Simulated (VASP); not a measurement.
Here is a VASP 6.6.1 calculation.

The input INCAR:

```
SYSTEM = TiO
PREC = Accurate
ENCUT = 520
EDIFF = 1E-6
ISMEAR = 0
SIGMA = 0.05
LREAL = .False.
LASPH = .True.
NELM = 100
ALGO = Fast
ISIF = 2
LWAVE = .False.
LCHARG = .True.
ISPIN = 2
MAGMOM = 1 0
LORBIT = 11
LMAXMIX = 4
LDAU = .True.
LDAUTYPE = 2
LDAUL = 2 -1
LDAUU = 4 0
LDAUJ = 0 0
LDAUPRINT = 1
GGA = CA
LELF = .True.
LVHAR = .True.
NBANDS = 20
```

File KPOINTS:

```
Automatic mesh
0
Gamma
  7 7 6
  0 0 0
```

File POSCAR:

```
TiO
1.0
    3.0094341500      0.0000000000      0.0000000000
   -1.5047170800      2.6062464300      0.0000000000
    0.0000000000      0.0000000000      2.9370586300
Ti O
1 1
Direct
    0.0000000000      0.0000000000      0.0000000000
    0.6666666667      0.3333333333      0.5000000000
```

Potentials or basis: VASP PAW LDA potentials, release 64 (Ti_sv, O).

Run with:

```console
$ cat potpaw_LDA.64/Ti_sv/POTCAR potpaw_LDA.64/O/POTCAR > POTCAR
$ mpirun -np 1 vasp_std > vasp.out
```

(1) What does it give for the net moment?

(2) Predict the band gap on the k mesh.

(3) Predict the pressure.

## Answers

(1) 0.00 μB per cell.

(2) none (metal or under the smearing width).

(3) -31.0 GPa.

Caveat: the pressure on the cell as given is tens of GPa.

The LDA+U single point behind this (2 atoms in its input) took 23 s (wall time) on one MPI rank of Intel Xeon Platinum 8375C (Ice Lake). The host was shared, so the time is rough.
